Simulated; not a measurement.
An input:

```yaml
crystal:
  lattice:
    - [4.5542136913, 0.0, 0.0]
    - [-2.2771068457, 3.9440647509, 0.0]
    - [0.0, 0.0, 2.8127800816]
  atoms:
    - { symbol: Al, position: [0.0, 1.0, 0.0] }
    - { symbol: Al, position: [0.3333333333, 0.6666666667, 0.5] }
    - { symbol: Al, position: [0.6666666667, 0.3333333333, 0.5] }
hamiltonian:
  xc: pbesol
  pseudopotentials:
    kind: paw
    paw:
      Al: "pseudopotentials/Al.paw"
basis:
  ecutwfc: 420
  fft_grid_basis: typed
kpoints:
  mp_grid: { grid: [9, 9, 13], shift: [0, 0, 0] }
magnetization:
  spin_polarized: false
scf:
  occupations: { method: fermi_dirac, width: 0.1 }
  lower_state_search: "off"
output:
  stress: true
```

Terminal output

```
Warning: the record states the generating functional pbe (its physics header spells it `PBE`), which answers neither for hamiltonian.xc's functional nor for the pbesol family's — results may be inconsistent (PPs are generated against a specific XC)
Engine: dft, aarch64-unknown-linux-gnu
Pseudopotentials: kind: paw
Pseudopotential: Al, paw, valence charge 3, recommended cutoff 420 eV (normal) 
Functional definition: PBEsol
  exchange = pbesol_x
  correlation = pbesol_c
Crystal: 3 atoms, lattice volume = 50.523 Å³
Basis set: ecut = 420 eV, 963 PW (Γ)
Bands: 9, of which v1, the nominal top of the filled ones, is band 5 counted from 1 (4 counted from 0)
Symmetry: 24 space group operations
Space group: P6/mmm (ITA 191), of the structure as read, at distance tolerance 3.7e-5 Å
k-points: 84 of 1053
Non-local potential: Al, projectors of the file, l = 0: 2, l = 1: 2, l = 2: 1
PAW form: soft (Blöchl's): semilocal exchange-correlation on the pseudo side does not see the compensation charge
PAW frozen core: Al, regenerated for the run's functional, and the local potential with it (the file was generated under x = pbe(κ = 0.804, μ = 0.2195149727645171), c = pbe(β = 0.06672455060314922))
PAW one-centre angular grid: Al, 110 points (default); XC on 64 Gauss nodes
Initial density: superposition of atomic densities (neutral atoms: chi_scale 0, normalization atom), corrected by the library's trained network
Initial wavefunctions: pseudopotential atomic-orbital guess
Functional: x = pbesol(κ = 0.804, μ = 0.12345679012345678), c = pbesol(β = 0.046)
SCF iter   1: F=—  HF=-1573.295846 eV  |F-HF|=—  |Δ(HF+E_count)|=         —  Δρ=1.60e-3  dr2=1.42e-3  ethr=1.77e-3  ⟨swp⟩=5.7  Hψ=6050  notcnv=0
SCF iter   2: F=—  HF=-1573.295583 eV  |F-HF|=—  |Δ(HF+E_count)|=   2.63e-4  Δρ=9.49e-4  dr2=5.09e-4  ethr=1.58e-5  ⟨swp⟩=1.2  Hψ=1452  notcnv=0
SCF iter   3: F=—  HF=-1573.295466 eV  |F-HF|=—  |Δ(HF+E_count)|=   1.16e-4  Δρ=9.97e-5  dr2=1.36e-5  ethr=5.65e-6  ⟨swp⟩=2.0  Hψ=1095  notcnv=0
SCF iter   4: F=—  HF=-1573.295462 eV  |F-HF|=—  |Δ(HF+E_count)|=   4.48e-6  Δρ=3.06e-5  dr2=1.35e-6  ethr=1.51e-7  ⟨swp⟩=2.2  Hψ=1106  notcnv=0
iter 5 did not close the SCF: its close was put off for the readings that it lacked (scf_convergence_deferred on its scf_iter line)
SCF iter   5: F=-1573.295461 eV  HF=-1573.295461 eV  |F-HF|=2.25e-8  |Δ(HF+E_count)|=   5.15e-7  Δρ=4.96e-6  dr2=2.31e-8  ethr=1.50e-8  ⟨swp⟩=2.2  Hψ=1106  notcnv=0
SCF iter   6: F=-1573.295461 eV  HF=-1573.295461 eV  |F-HF|=6.73e-9  |Δ(HF+E_count)|=   1.25e-8  Δρ=2.65e-6  dr2=9.35e-9  ethr=2.56e-10  ⟨swp⟩=2.0  Hψ=2232  notcnv=0
SCF 1 converged in 6 iterations: F = -1573.295461 eV  dr2 = 9.35e-9
SCF converged after 6 iterations
Free energy (F): -1573.295461 eV
Harris-Foulkes:  -1573.295461 eV  (|F-HF|=6.73e-9)
Internal energy: -1573.248610 eV  (E = F + TS)
E sigma→0 (E₀):  -1573.272036 eV
Entropy (-TS):   -0.046851 eV (-15.617 meV/atom)
Fermi energy:    7.650482 eV
--- Per-component energies (eV) ---
  E_band       = 29.837193
  E_kinetic    = 67.689146
  E_local      = 27.605991  (includes V_loc(G=0)·N_el)
  E_nonlocal   = 31.699120
  E_hartree    = 0.339072
  E_xc         = -117.850337
  E_vxc        = -86.966808  (∫ρ·V_xc dr)
  E_paw        = -1364.134195  (= ΣΔE_a)
  E_vpaw       = -10.868383  (= ΣTr[D̂ρ^β])
  E_aug_tail   = -0.000007  (compensation charges beyond the density's cutoff)
  E_ewald      = -218.654818
  E_core_change = 0.057417  (= ΣΔE_core)
  E_smearing   = -0.046851  (= −TS)
  E_closure    = 0.000000  (closes the sum)
  Σ components = -1573.295461   (vs F -1573.295461, Δ=0.00e0)
--- Stress (GPa, compression-positive) ---
        0.886329       0.000000       0.000000
        0.000000       0.886329       0.000000
        0.000000       0.000000      -1.938979
  P = ⅓ Tr σ = -0.0554 GPa (-0.554 kbar)
```

The PBEsol equation of state behind this (3 atoms in its input) took 1.5 s of wall time on 2 threads (processor not recorded). The program was a development build.
